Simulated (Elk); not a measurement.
**Sr (bcc type) with the speed of light scaled**

```yaml
crystal:
  lattice:
    - [-2.30396, 2.30396, 2.30396]
    - [2.30396, -2.30396, 2.30396]
    - [2.30396, 2.30396, -2.30396]
  atoms:
    - { symbol: Sr, position: [0.00000, 0.00000, 0.00000] }
```

The cell is a prototype at a set volume, not relaxed; it needn't be the stable phase.

Computed with Elk 11.2.3 (with local patches); functional LDA, with spin–orbit coupling. Settings: a Γ-centred 12×12×12 k mesh, Fermi–Dirac smearing of 0.082 eV, R·Kmax = 7.5, lmax = 8, sphere radii Sr 2.60 bohr, no spin polarisation. Methods: all-electron APW+lo with Dirac cores.

Elk's basis wasn't converged run by run.

The speed of light is multiplied by the factor in the first column at a fixed cell: 100 is the non-relativistic limit, and factors under 1 make relativity stronger than in nature. Core levels are depths below the Fermi level (valence top where gapped); d and s states are counted within 12 eV under the Fermi level.

| c/c0 | N(EF), interpolated DOS (states/eV/atom) | Sr 3s (eV) | Sr 3p splitting (eV) | filled s in the sphere (e) | sphere electrons − Z, Sr |
| --- | --- | --- | --- | --- | --- |
| 0.9 | 0.87 | 331.0 | 13.12 | 0.13 | -2.062 |
| 1 | 0.89 | 327.8 | 10.49 | 0.13 | -2.064 |
| 2 | 0.94 | 318.3 | 2.52 | 0.12 | -2.068 |
| 100 | 0.96 | 315.3 | 0.00 | 0.12 | ? |

(1) Fill in "sphere electrons − Z, Sr" for the row "100".

Answers

(1) -2.069.

Time and hardware: 4 timed runs behind this took 66 to 87 s of wall time each, on one thread of Intel Xeon Platinum 8259CL (Skylake/Cascade Lake). Launch command: `OMP_NUM_THREADS=1 elk`. The hosts were shared with other jobs.
